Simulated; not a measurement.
# Structure search for Sn₃TePt

The calculation used DFT PBE, scalar-relativistic, plane waves, PAW. All cells share a 420 eV cutoff and Γ-centred k meshes spaced at most about 0.3 Å⁻¹ (about 0.25 or finer for metals, 2π included). No spin polarisation.

Formation energies are uncorrected and refer to the elements' standard structures at the same level. The references include grey tin.

These are static total energies at zero pressure. The comparison covers the computed candidates alone. Spin–orbit coupling, which can matter for Pt and Te, is left out. The reference form of Te is held partly by dispersion forces, which this level lacks.

Invented guesses were relaxed alike, and ends that match in structure were merged. ΔE counts from the first row. Coordination counts Pt or Sn atoms around Te (for each partner element, those within 1.25 times its shortest distance or 1.15 times the sum of covalent radii, where it is the nearest in units of that sum or under 1.3; the shortest distance is added where it exceeds 1.18 times the sum of covalent radii). The ends were matched against large subsets of the Crystallography Open Database and the Materials Project, so a missing match doesn't prove that a structure is unreported.

| # | reached from | type and space group | atoms | Å³/atom | coordination | ΔE (meV/atom) | gap on mesh (eV) | in databases |
| --- | --- | --- | --- | --- | --- | --- | --- | --- |
| 1 | Mn3GaN type (Pm-3m) | antiperovskite, Pm-3m (No. 221) | 5 | 29.6 | Te 12 from 3.7 Å | 0 | 0.00 | no match |
| 2 | random cell | R-3m (No. 166) | 5 | 33.3 | Te 6 | 272 | 0.00 | no match |
| 3 | CsIO3 type (Pm-3m) | antiperovskite, Pm-3m (No. 221) | 5 | 38.2 | Te 6 | 1172 | 0.00 | no match |

The lowest: Space group Pm-3m (No. 221), cubic, a = 5.289 Å. Sn is surrounded by 2 Pt at 2.64 Å, 4 Te at 3.74 Å and 8 Sn at 3.74 Å; Te has 12 Sn at 3.74 Å; Pt is surrounded by 6 Sn at 2.64 Å. Its energy over the elements is −0.06 eV/atom. It lies below the elements, which doesn't yet make it stable against other compounds or structures. An observed structure of this formula, if there is one, may be missing.

```yaml
crystal:
  lattice:
    - [5.28942, 0.00000, 0.00000]
    - [0.00000, 5.28942, 0.00000]
    - [0.00000, 0.00000, 5.28942]
  atoms:
    - { symbol: Sn, position: [0.50000, 0.50000, 0.00000] }
    - { symbol: Sn, position: [0.50000, 0.00000, 0.50000] }
    - { symbol: Sn, position: [0.00000, 0.50000, 0.50000] }
    - { symbol: Te, position: [0.00000, 0.00000, 0.00000] }
    - { symbol: Pt, position: [0.50000, 0.50000, 0.50000] }
```

The second: Space group R-3m (No. 166), trigonal, a = 5.999 Å, c = 16.013 Å. Sn has 2 Pt at 3.00 Å, 4 Sn at 3.00 Å and 2 Te at 3.18 Å; around Te lie 6 Sn at 3.18 Å; Pt is surrounded by 6 Sn at 3.00 Å. Counting Pt or Sn atoms around Te, the first has Te 12 from 3.7 Å and the second has Te 6. Cells relaxed within their symmetry can be saddle points. Some candidate types were left out of the draw beforehand, so a known form may be missing.
